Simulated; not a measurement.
Start of a relaxation of Ga₃SbSe₄:

Space group P4/mmm (No. 123). a = 4.225 Å, b = 4.225 Å, c = 11.958 Å, α = 90.00°, β = 90.00°, γ = 90.00°
```
atom  site  symmetry       x       y       z
  Ga    2h       4mm  0.5000  0.5000  0.7530
  Ga    1b     4/mmm  0.0000  0.0000  0.5000
  Sb    1a     4/mmm  0.0000  0.0000  0.0000
  Se    2g       4mm  0.0000  0.0000  0.2373
  Se    1c     4/mmm  0.5000  0.5000  0.0000
  Se    1d     4/mmm  0.5000  0.5000  0.5000
```

Method: DFT PBE, scalar-relativistic, plane waves, PAW. Cutoff 420 eV, Gaussian smearing, Γ-centred meshes. Cell and atoms relax first on a coarse mesh, the cell is then made exact in the group found at 0.06 to 0.08 Å, and last on a converged mesh; the steps can't lower the symmetry of their start. No spin polarisation.

A guess keeps its type if space group and coordination stay and the shape of the cell changes little (axis ratios within about 15 %, angles within 6°); the volume may change.

Task: Will the relaxed cell still be of the starting type?

Result: It keeps its type. The symmetry stays P4/mmm (No. 123). The volume per atom shrinks by 12.5 %, from 26.7 to 23.4 Å³. The shortest distance goes from 2.84 Å (Sb–Se) to 2.73 Å (Ga–Se). The ratio c/a of the conventional cell changes by a factor of 0.99. Counting neighbours within 15 % of an atom's shortest distance, the start has Ga 6, Sb 6, Se 6 and the end Ga 6, Sb 6, Se 6.

The last run used an 8×8×4 mesh (in the run's order of axes) for its 8-atom cell and Gaussian smearing of 0.10 eV. Spin–orbit coupling, which can matter for Sb, is left out. Symmetry constrained the relaxation, so the result can be a saddle point. Another cell of the same search, in P3m1, lies 120 meV/atom lower, so this cell isn't the stable form at this level.

Time and hardware: 3 of the runs behind this (PBE cell relaxation; inputs of 8 atoms) took 24 s to 22 min of wall time each, on one thread of Arm Neoverse V1. Launch command: `dft run input.yaml --threads 1 --pin off --max-ram 2560MiB --backend cpu --events-out ev --progress --plain --runs-dir out`. The hosts were shared, so the times are rough. The program was a development build.
